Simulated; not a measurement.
FeF3 (ReO3-type structure)

Level of theory: DFT, PBE+U (U_eff = 4 eV on Fe 3d), scalar-relativistic, collinear spin; plane waves to 420 eV with PAW datasets, 4×4×4 k-mesh, Gaussian smearing of 0.05 eV; PAW files: the program's generated set soft_2.

```
Fe F
1.0
     3.92135    0.00000    0.00000
     0.00000    3.92135    0.00000
     0.00000    0.00000    3.92135
Fe F
1 3
Direct
  0.00000 0.00000 0.00000
  0.50000 0.00000 0.00000
  0.00000 0.00000 0.50000
  0.00000 0.50000 0.00000
```

The start was a prototype's sites filled with these elements. The Crystallography Open Database lists the compound in space groups R-3c, Fd-3m, so this is a trial structure. The ideal cubic cell shuts out tilts of the octahedra, which such structures often take.

Starting moments: Fe 4.5 μB on each such atom, all parallel.

The open shells were started in several ways at this geometry:
- carried from the relaxation
- from atoms, symmetry kept, no search for lower states
- from atoms, default search
- from atoms, wider search

**Question.** Do they end in different states?

**Answer.** No. All 4 end within 0.5 meV/atom, with a gap of 1.98 eV, spin moments Fe 4.10; F 0.17 μB and occupations Fe1 up: 0.99 0.99 0.99 0.99 0.99; Fe1 down: 0.09 0.09 0.09 0.18 0.18.

With a Hubbard U or exact exchange the result depends on the state in which the open shell ends, and a lower one can't be excluded. Site moments are of spin, integrated over atomic spheres. For this crystal a k-mesh can miss a band edge (under PBE+U at the relaxed cell a band path gives a smaller gap than its mesh does), so gaps on the mesh are upper bounds.

Time and hardware: 5 of the runs behind this (inputs of 4 to 8 atoms) took 1.3 to 65 s of wall time each (median 1.8 s), on 2 threads of Arm Neoverse V2. Launch command: `dft run input.yaml --threads 2 --pin off --max-ram 2662MiB --backend cpu --events-out ev --progress --plain --runs-dir out`. The hosts were shared with other jobs. The program was a development build.
